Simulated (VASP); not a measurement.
CaO, 18 atoms in the cell. The cell holds a slab with vacuum, 18 atoms: a = 3.421 Å, b = 3.421 Å, c = 33.352 Å, α = 90.00°, β = 90.00°, γ = 90.00°. The cell was built by a generator and needn't be a form met in nature.

- Program: VASP 6.6.1
- Task: work function
- Functional: PBE
- Potentials or basis: VASP PAW PBE potentials, release 64 (Ca_sv, O)
- Cutoff: 520 eV
- k mesh: 8 × 8 × 1
- Occupations: gaussian, width 0.03 eV
- Spin: no spin polarisation
- Dipole correction: yes
- Further INCAR settings: ALGO = Fast; EDIFF = 1e-06

Potentials or basis: VASP PAW PBE potentials, release 64 (Ca_sv, O).

Run with:

```bash
$ cat potpaw_PBE.64/Ca_sv/POTCAR potpaw_PBE.64/O/POTCAR > POTCAR
$ mpirun -np 4 vasp_std > vasp.out
```

Hardware: 4 MPI ranks on Intel(R) Xeon(R) Platinum 8375C CPU @ 2.90GHz (Ice Lake), on a shared host.

Question: How long does it take, and how much memory?

Answer: Run time: 6.1 min on 4 MPI ranks on Intel(R) Xeon(R) Platinum 8375C CPU @ 2.90GHz (Ice Lake), on a shared host, peak memory 0.68 GiB a rank. Counts: scf iterations 27, k points 15.
